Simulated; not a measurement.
# Structure search: one Mg₅Te₂ candidate

Computed with an electronic-structure code, DFT PBE, scalar-relativistic, plane waves, PAW. Cutoff 420 eV, Gaussian smearing, Γ-centred meshes. Cell and atoms relax first on a coarse mesh, the cell is then made exact in the group found at 0.06 to 0.08 Å, and last on a converged mesh; the steps can't lower the symmetry of their start. No spin polarisation.

The cell of Mg₅Te₂ is invented: random cell by space group and Wyckoff sites (P4/mmm, No. 123). Its size is a rough estimate.

```cif
data_structure
_symmetry_space_group_name_H-M 'P 1'
_symmetry_Int_Tables_number 1
_cell_length_a 5.1993
_cell_length_b 5.1993
_cell_length_c 6.2385
_cell_angle_alpha 90.000
_cell_angle_beta 90.000
_cell_angle_gamma 90.000
_cell_volume 168.64
loop_
_atom_site_label
_atom_site_type_symbol
_atom_site_fract_x
_atom_site_fract_y
_atom_site_fract_z
_atom_site_occupancy
Mg1 Mg 0.00000 0.50000 0.70632 1
Mg2 Mg 0.50000 0.00000 0.70632 1
Mg3 Mg 0.00000 0.50000 0.29368 1
Mg4 Mg 0.50000 0.00000 0.29368 1
Mg5 Mg 0.00000 0.00000 0.00000 1
Te1 Te 0.50000 0.50000 0.00000 1
Te2 Te 0.50000 0.50000 0.50000 1
```

Formation energies are uncorrected and refer to the elements' standard structures at the same level.

**Question.** Describe the relaxed structure.

**Answer.** The symmetry stays P4/mmm (No. 123). The volume per atom grows by 7.9 %, from 24.1 to 26.0 Å³. The shortest distance goes from 2.57 Å (Mg–Mg) to 3.10 Å (Mg–Te). The ratio c/a of the conventional cell changes by a factor of 1.74. Conventional cell: a = 4.431 Å, c = 9.270 Å. Mg on a site of symmetry 2mm has 2 Te at 3.10 Å, 6 Mg at 3.13–3.32 Å and 2 Te at 3.32 Å; Mg on a site of symmetry 4/mmm has 4 Te at 3.13 Å and 8 Mg at 3.32 Å; Te on its first site is surrounded by 12 Mg at 3.13–3.32 Å; around Te on its second site lie 8 Mg at 3.10 Å.

```
CELL_PARAMETERS angstrom
4.43124 0.00000 0.00000
0.00000 4.43124 0.00000
0.00000 0.00000 9.27010
ATOMIC_POSITIONS crystal
Mg 0.00000 0.50000 0.73360
Mg 0.50000 0.00000 0.73360
Mg 0.00000 0.50000 0.26640
Mg 0.50000 0.00000 0.26640
Mg 0.00000 0.00000 0.00000
Te 0.50000 0.50000 0.00000
Te 0.50000 0.50000 0.50000
```

**Question.** How does it come out in energy, and is it a metal?

**Answer.** The formation energy is −0.23 eV/atom and the gap on the 8×8×4 mesh of the 7-atom cell is 0 eV (a metal).

The last run used Gaussian smearing of 0.10 eV. These runs have no spin–orbit coupling, which can matter for Te. The reference form of Te is held partly by dispersion forces, which this level lacks. Symmetry constrained the relaxation, so the result can be a saddle point. Another cell of the same search, in P-1, lies 84 meV/atom lower, so this cell isn't the stable form at this level.

Cost: 3 of the runs behind this (PBE cell relaxation; inputs of 7 to 14 atoms) took 70 s to 4.2 min of wall time each, on 1 to 4 threads of Intel Xeon at 2.7 GHz. Launch command of the longest: `dft run input.yaml --threads 4 --pin off --max-ram 10240MiB --backend cpu --events-out ev --progress --plain --runs-dir out`. The hosts were shared, so the times are rough. The program was a development build.
